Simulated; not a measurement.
# PaI3 (BiF3 type): equation of state

One table from this session's results is given with a row withheld; the runs are named, their logs left out.

Method: DFT PBEsol, scalar-relativistic, plane waves, PAW.

3 further runs of the same task are left out: 1 for a known fault of the program, 1 that didn't finish, 1 set aside as unsound or not needed.

### The system as given

It takes space group Fm-3m (No. 225, cubic). The conventional cell has a = 7.841 Å, b = 7.841 Å, c = 7.841 Å, α = 90.00°, β = 90.00°, γ = 90.00°. Pa (site symmetry m-3m) is surrounded by 8 I at 3.40 Å. I (site symmetry m-3m) has 8 I at 3.40 Å as nearest neighbours. I (site symmetry -43m) has 4 Pa at 3.40 Å and 4 I at 3.40 Å as nearest neighbours.

As a file:

```cif
data_structure
_symmetry_space_group_name_H-M 'P 1'
_symmetry_Int_Tables_number 1
_cell_length_a 5.5446
_cell_length_b 5.5446
_cell_length_c 5.5446
_cell_angle_alpha 60.000
_cell_angle_beta 60.000
_cell_angle_gamma 60.000
_cell_volume 120.53
loop_
_atom_site_label
_atom_site_type_symbol
_atom_site_fract_x
_atom_site_fract_y
_atom_site_fract_z
_atom_site_occupancy
Pa1 Pa 0.00000 0.00000 0.00000 1
I1 I 0.50000 0.50000 0.50000 1
I2 I 0.25000 0.25000 0.25000 1
I3 I 0.75000 0.75000 0.75000 1
```

An earlier run at PBEsol left this cell at 30.133 Å³/atom and 0.00 GPa (8×8×8 mesh).

Volume factors to run: 0.980, 1.020, 0.960, 1.040.

Set-up of the first run:

File input.yaml:

```yaml
crystal:
  lattice:
    - [0.0, 3.8943257994, 3.8943257994]
    - [3.8943257994, 0.0, 3.8943257994]
    - [3.8943257994, 3.8943257994, 0.0]
  atoms:
    - { symbol: Pa, position: [0.0, 0.0, 0.0], spin: 1.77 }
    - { symbol: I, position: [0.5, 0.5, 0.5] }
    - { symbol: I, position: [0.25, 0.25, 0.25] }
    - { symbol: I, position: [0.75, 0.75, 0.75] }
basis:
  ecutwfc: 420
  ecutrho_ratio: 4
kpoints:
  mp_grid: { grid: [8, 8, 8] }
hamiltonian:
  xc: pbesol
scf:
  occupations: { method: gaussian, width: 0.05 }
output:
  forces: true
  stress: true
  eigenvalues: true
  populations: true
magnetization:
  spin_polarized: true
```

Started as:

```console
> dft run input.yaml --threads 4 --pin off --max-ram 4096MiB --backend cpu --events-out ev --progress --plain --runs-dir out
```

Among the steps run: Volume × 0.980; Scaling the volume by 1.020; Scaling the volume by 0.960; Scaling the volume by 1.040.

One of the session's tables, all rows but one given; the rest of the session is left out.

It belongs to the step «Energy and pressure against volume». 

```
volume (Å³/atom)  energy (meV/atom)  pressure (GPa)  moment of atom 1 (μB)
          28.928               6.50            1.95                   1.53
          29.530               1.38            0.89                   1.56
          30.133               0.00            0.00                   1.61
          30.736                  ?               ?                      ?
          31.338               5.51           -1.44                   1.71
```

**Question.** Estimate the row for volume (Å³/atom) = 30.736.

Worked estimate for «energy (meV/atom)». A straight line through the neighbours (30.133, 0.00) and (31.338, 5.51) gives 0.00 + (5.51 − 0.00) × (30.736 − 30.133) / (31.338 − 30.133) = 2.76; a parabola fitted to 3 rows on both sides gives 1.38.

**Answer.** energy (meV/atom): 1.42; pressure (GPa): -0.71; moment of atom 1 (μB): 1.68. In «energy (meV/atom)» the line misses by +1.34 and the parabola by -0.04.

Caveats from the session: No U or exact exchange acts on the open f shell of Pa, so the metal found here may be the functional's error. Warnings in the runs' records: stability check not made.

Cost: 5 of the runs behind this (inputs of 4 atoms) took 8.5 to 21 s of wall time each (median 9.4 s), on 4 threads of Intel Xeon Platinum 8488C (Sapphire Rapids). The hosts were shared with other jobs. The program was a development build.
